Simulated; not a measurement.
NaGdS2 with scf.occupations.method, scf.occupations.width, scf.n_extra_bands changed

Level of theory: PBE+U (Gd 6 eV), collinear spin, scalar-relativistic; plane waves to 420 eV (PAW set soft_2), k-mesh 2×2×2. These are the settings of the reference run.

Cell:

```
cell
1.0
     4.0371   -6.9924    0.0000
    -4.0371   -6.9924    0.0000
     0.0000   -4.6616   -6.6907
Na Gd S
4 4 8
Direct
  0.0000 0.0000 0.5000
  0.5000 0.0000 0.5000
  0.0000 0.5000 0.5000
  0.5000 0.5000 0.5000
  0.5000 0.5000 0.0000
  0.0000 0.5000 0.0000
  0.5000 0.0000 0.0000
  0.0000 0.0000 0.0000
  0.7570 0.7570 0.2289
  0.2570 0.7570 0.2289
  0.7570 0.2570 0.2289
  0.2570 0.2570 0.2289
  0.2430 0.2430 0.7711
  0.7430 0.2430 0.7711
  0.2430 0.7430 0.7711
  0.7430 0.7430 0.7711
```

The reference run of this cell is solved again as a single point with these keys changed:

| key | reference run | changed run |
| --- | --- | --- |
| scf.occupations.method | gaussian | cold |
| scf.occupations.width | 0.02 | 0.2 |
| scf.n_extra_bands | not typed | 16 |

Q: How does the changed run end?

A: 

```
                                    quantity  reference run  changed run
energy, changed less reference (meV an atom)              0          0.0
                              pressure (GPa)            0.1          0.1
                        largest force (eV/Å)           0.00         0.00
                        gap on the mesh (eV)           1.98         1.98
                     moment of the cell (μB)          28.00        28.00
```

The results hardly move, so these settings together matter little here. It took 13 iterations.

Caveats: the reference run: open f or d shells may hold a state above the lowest; a single point, atoms not relaxed again; semilocal functionals make gaps too small and can close them.

Time and hardware: 5 timed runs behind this (inputs of 4 to 16 atoms) took 4.7 to 15 s of wall time each (median 6.3 s), on 8 threads of Arm Neoverse V2. For example: PBE+U single point (16 atoms), 5.7 s; PBE+U cell relaxation (2 runs, 4 atoms), 9.9 to 15 s each. Launch command: `dft run input.yaml --threads 8 --pin off --max-ram 14336MiB --backend cpu --events-out ev --progress --plain --runs-dir out`. Each time covers all that its run computed. The hosts were shared with other jobs. The program was a development build.
